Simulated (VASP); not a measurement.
# PbTe: G0W0, by functional

PbTe, Fm-3m (no. 225), 2 atoms in the cell.

| Functional | Quasiparticle gap on the mesh (eV) | Gap of the starting point on the mesh (eV) | Quasiparticle gap at the zone centre (eV) | Starting gap at the zone centre (eV) | Correction of the gap between the band edges on the mesh (eV) | Time (s) |
|---|---|---|---|---|---|---|
| LDA | 1.03 | 0.63 | 5.42 | 5.33 | 0.39 | 83 |
| PBE | 1.06 | 0.73 | 5.48 | 5.42 | 0.33 | 85 |
| PBEsol | 1.05 | 0.67 | 5.47 | 5.39 | 0.38 | 86 |
| r2SCAN | 1.18 | 1.02 | 5.63 | 5.85 | 0.16 | 114 |
| HSE06 | 1.22 | 1.14 | 5.87 | 6.33 | 0.08 | 487 |
| PBE0 | 1.41 | 1.77 | 6.14 | 7.06 | -0.36 | 496 |
| HF | 2.48 | 5.59 | 7.83 | 12.21 | -3.11 | 498 |
| SCAN | 1.11 | 0.87 | 5.57 | 5.62 | 0.23 | 124 |

Limits: spin-orbit coupling is left out, which can change the gap by several tenths of an eV or more with Pb and Te; the gaps are those between levels on the mesh, so a band edge that lies off it isn't seen.

## Input of the first row

INCAR.step1:
```
PREC = Accurate
ENCUT = 300
ISMEAR = 0
SIGMA = 0.05
LASPH = T
LREAL = F
GGA = CA
ALGO = Normal
EDIFF = 1E-8
NELM = 150
LWAVE = T
LCHARG = F
KPAR = 4
```

INCAR.step2, as INCAR.step1 but for:
```
- ALGO = Normal
- NELM = 150
+ ALGO = Exact
+ NELM = 1
+ ISTART = 1
+ NBANDS = 236
+ LOPTICS = T
```

INCAR.step3:
```
PREC = Accurate
ENCUT = 300
ISMEAR = 0
SIGMA = 0.05
LASPH = T
LREAL = F
GGA = CA
ALGO = EVGW0
NBANDS = 236
NBANDSGW = 15
ENCUTGW = 130
NOMEGA = 96
PRECFOCK = Fast
ISTART = 1
LWAVE = F
LCHARG = F
NELMGW = 1
OMEGAMAX = 20
KPAR = 4
```

KPOINTS:
```
k-points
0
Gamma
  4 4 4
```

POSCAR:
```
TePb
1.0
    0.0000000000      3.2310000000      3.2310000000
    3.2310000000      0.0000000000      3.2310000000
    3.2310000000      3.2310000000      0.0000000000
Pb Te
1 1
Direct
    0.0000000000      0.0000000000      0.0000000000
    0.5000000000      0.5000000000      0.5000000000
```

Commands (each step's output is kept before the next begins):
```
cat potpaw_LDA.64/Pb_d_GW/POTCAR potpaw_LDA.64/Te_GW/POTCAR > POTCAR
cp INCAR.step1 INCAR
mpirun -np 4 vasp_std > vasp.out
cp INCAR.step2 INCAR
mpirun -np 4 vasp_std > vasp.out
cp INCAR.step3 INCAR
mpirun -np 4 vasp_std > vasp.out
```

Changes of the last row against the first:
```
(all steps)
- GGA = CA
+ METAGGA = SCAN
+ LMIXTAU = True
- cat potpaw_LDA.64/Pb_d_GW/POTCAR potpaw_LDA.64/Te_GW/POTCAR > POTCAR
+ cat potpaw_PBE.64/Pb_d_GW/POTCAR potpaw_PBE.64/Te_GW/POTCAR > POTCAR
```

VASP 6.6.1 took 83 s on 4 cores (AMD EPYC 7R13 (Zen 3)), a shared host.
